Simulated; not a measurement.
Elements on the sites of an ideal fcc lattice, at a guessed lattice constant:

```xyz
16
Lattice="-4.0000 4.0000 -4.0000 4.0000 4.0000 4.0000 4.0000 -4.0000 -4.0000" Properties=species:S:1:pos:R:3 pbc="T T T"
Rh    2.0000   -2.0000   -4.0000
Rh    4.0000   -2.0000   -2.0000
Rh    2.0000    2.0000   -4.0000
Rh    2.0000    0.0000   -2.0000
Rh    4.0000    2.0000   -2.0000
Rh    4.0000    0.0000    0.0000
Rh    2.0000    4.0000   -2.0000
Rh    0.0000    0.0000    0.0000
Au    0.0000    0.0000   -4.0000
Au   -2.0000    2.0000   -4.0000
Au    0.0000    2.0000   -2.0000
Au    2.0000    2.0000    0.0000
Au    4.0000    2.0000    2.0000
Au   -2.0000    4.0000   -2.0000
Au    0.0000    4.0000    0.0000
Au    2.0000    4.0000    2.0000
```

Cell and atoms were relaxed without symmetry on coarser meshes and computed once more. The calculation used DFT PBE, scalar-relativistic, plane waves, PAW.

Settings: cutoff 420 eV, Γ-centred mesh 6×6×6 on the computed 16-atom cell, Gaussian smearing of 0.10 eV; no spin polarisation.

The relaxation ran on 2×2×2 (shifted) and then 4×4×4 k points with a smearing of 0.1 eV, from sites shaken by 0.02 Å.

**Question.** What does the relaxation give?

**Answer.** A volume of 16.05 Å³/atom and no gap on the mesh. It lies 0.16 eV/atom above the elements' standard states (static lattices, no corrections for gases). The atoms leave their sites by 0.09 Å (root mean square) and 0.16 Å at most, and the cell stretches by up to 2.5 % at fixed volume.

```yaml
crystal:
  lattice:
    - [-3.98883, 3.90722, -4.02259]
    - [3.98883, 3.90722, 4.02258]
    - [4.08457, -3.90721, -4.11883]
  atoms:
    - { symbol: Rh, position: [0.23341, 0.98962, 0.73836] }
    - { symbol: Rh, position: [0.99993, 0.24188, 0.73618] }
    - { symbol: Rh, position: [0.74971, 0.50591, 0.73836] }
    - { symbol: Rh, position: [0.25437, 0.25987, 0.51328] }
    - { symbol: Rh, position: [0.49526, 0.73721, 0.73618] }
    - { symbol: Rh, position: [0.01508, 0.51061, 0.52473] }
    - { symbol: Rh, position: [0.76603, 0.76087, 0.52593] }
    - { symbol: Rh, position: [0.98751, 0.98845, 0.97500] }
    - { symbol: Au, position: [0.50367, 0.00357, 0.50628] }
    - { symbol: Au, position: [0.76056, 0.00622, 0.25009] }
    - { symbol: Au, position: [0.50118, 0.25441, 0.25316] }
    - { symbol: Au, position: [0.24484, 0.49050, 0.25009] }
    - { symbol: Au, position: [0.99971, 0.75295, 0.25316] }
    - { symbol: Au, position: [0.74697, 0.24478, 0.99079] }
    - { symbol: Au, position: [0.49852, 0.49665, 0.99421] }
    - { symbol: Au, position: [0.24782, 0.74915, 0.99601] }
```

Spin-orbit coupling is left out, which matters for the bands of heavy elements.

Cost: 2 runs of about 5.3 core-minutes in all (earlier runs that led there not counted), on Intel Xeon 6975P-C (Granite Rapids) (shared hosts).